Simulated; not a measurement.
Relaxed sheet of SnSe2 (a trial structure of the 1H type), cell area A = 12.198 Å²:

```yaml
crystal:
  lattice:
    - [3.75304, 0.00000, 0.00000]
    - [-1.87652, 3.25023, 0.00000]
    - [0.00000, 0.00000, 32.00000]
  periodic: [true, true, false]
  atoms:
    - { symbol: Sn, position: [0.00000, 0.00000, 0.50000] }
    - { symbol: Se, position: [0.33333, 0.66667, 0.55387] }
    - { symbol: Se, position: [0.33333, 0.66667, 0.44613] }
```

These are results of an electronic-structure code, DFT PBE+D3(BJ), scalar-relativistic, plane waves, PAW, not measurements. Settings: cutoff 420 eV, Γ-centred mesh 12×12×1 on the computed 3-atom cell, Gaussian smearing of 0.10 eV; no spin polarisation. The sheet is isolated along c (Coulomb cut-off).

Under strain along x with y held, atoms relaxed, stress positive in compression; ΔE is the free energy at this smearing, of which the stress is the derivative:

| strain (%) | σxx (N/m) | σyy (N/m) | ΔE (meV/cell) | thickness (Å) |
| --- | --- | --- | --- | --- |
| -2 | 1.539 | 0.486 | 11.72 | 3.459 |
| +2 | -1.369 | -0.406 | 10.44 | 3.439 |

**Question.** Which in-plane elastic constants follow from the stresses?

**Answer.** Central differences over Δε = 0.04 give C11 = 72.7 N/m from the stress along the strain and C12 = 22.3 N/m from the stress across it. The sheet is hexagonal, so C22 = C11: Poisson's ratio is C12/C11 = 0.31, Young's modulus (C11² − C12²)/C11 = 66 N/m and the shear modulus (C11 − C12)/2 = 25.2 N/m.

**Question.** Do the energies agree?

**Answer.** The second difference [ΔE(−ε) + ΔE(+ε)]/(A·ε²) = (11.72 + 10.44) meV/(12.198 Å² × 0.0004) × 16.02 N/m per eV/Å² = 72.8 N/m should equal C11 = 72.7 N/m; they differ by 0.1 %, so the two routes agree. The stress in compression and in tension differ in size because of the third-order constants.

**Question.** The unstrained thickness between the outer atoms is 3.448 Å. How does it respond?

**Answer.** d ln t/dε = (3.439 − 3.459)/(3.448 × 0.04) = -0.15: the sheet thins as it is stretched, as its bonds turn towards the plane.

The sheet resists in-plane strain only moderately, being clearly softer than the prismatic disulfides and diselenides of molybdenum and tungsten. Tin(IV) has a filled d shell, so the stiffness rests on polar Sn–Se bonds of s and p character, without the metal d bonding that strengthens those compounds. The larger stress in compression is the usual anharmonicity of such bonds, whose repulsion rises faster than their attraction.

The thinning is much weaker than rigid bonds would give if they merely turned towards the plane, so the Sn–Se bonds must also lengthen appreciably under tension. Repulsion between the selenium atoms, which face each other directly across the tin layer in the prismatic arrangement, probably helps to hold the thickness up.

The positive C11 and shear modulus show resistance to small uniform in-plane strains, but not that this polymorph is preferred: SnSe2 normally adopts the octahedral 1T arrangement, and phonons at finite wavevector could still be unstable.

Wall-clock times with 3 atoms in the input, where recorded: PBE+D3(BJ) relaxation (3 runs), 2.2 to 3 min each on one thread of AMD EPYC 7R13 (Zen 3); PBE+D3(BJ) cell relaxation, 4.8 min on one thread of Intel Xeon at 2.5 GHz (Skylake/Cascade Lake). Launch command: `dft run input.yaml --threads 1 --pin off --max-ram 2560MiB --backend cpu --events-out ev --progress --plain --runs-dir out`. Each time covers all that its run computed. The hosts were shared, and the program was a development build.
